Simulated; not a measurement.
Theory: DFT PBE, scalar-relativistic, plane waves, PAW. Cutoff 420 eV, Γ-centred meshes of about 0.25 Å⁻¹ or finer for metals and 0.3 Å⁻¹ for insulators (2π included), Gaussian smearing. No spin polarisation.

All energies are static (0 K, no zero-point motion).

Compare these two cells of LuSc, each relaxed at this level.

A. Space group R-3m (No. 166), trigonal, a = 3.365 Å, c = 16.361 Å. Lu is surrounded by 6 Sc at 3.35 Å and 6 Lu at 3.36 Å; Sc is surrounded by 6 Lu at 3.35 Å and 6 Sc at 3.36 Å.

B. Space group P4/mmm (No. 123), tetragonal, a = 3.370 Å, c = 4.714 Å. Lu is surrounded by 8 Sc at 3.35 Å and 4 Lu at 3.37 Å; around Sc lie 8 Lu at 3.35 Å and 4 Sc at 3.37 Å.

**Question.** Which placement of the atoms is lower in energy, and by how much?

**Answer.** They are level within the accuracy (1 meV/atom apart, with B the lower in these runs). The two share one framework of sites and differ in which element sits where. A has the CuPt (L1_1) type, space group R-3m (No. 166), 26.7 Å³/atom and no gap on its mesh; B has the CuAu (L1_0) type, space group P4/mmm (No. 123), 26.8 Å³/atom and no gap. Counting all near atoms (those within 1.25 times the shortest distance at each site), A and B both have Lu 12, Sc 12. Even the lower one lies +0.06 eV/atom against the reference forms of the elements (uncorrected), so neither is stable at this level. Both come from trial cells of a structure search, whose lowest cell (AuCd (B19) type, Pmma, 26.8 Å³/atom) lies 45 meV/atom below the lower of the two.

For metals, differences of a few meV/atom aren't resolved. Trial moments fell under 0.15 μB along the way in R-3m and P4/mmm; another start might hold them. Cells relaxed within their symmetry can be saddle points.

Wall-clock times, where recorded: PBE single point (2 runs, 2 atoms), 7.8 to 8.6 s each; PBE cell relaxation (3 runs, 2 to 4 atoms), 52 s to 2.7 min each. They ran on one thread of Intel Xeon at 2.7 GHz. Launch command: `dft run input.yaml --threads 1 --pin off --max-ram 2560MiB --backend cpu --events-out ev --progress --plain --runs-dir out`. This isn't a like-for-like benchmark. The hosts were shared with other jobs. The program was a development build.
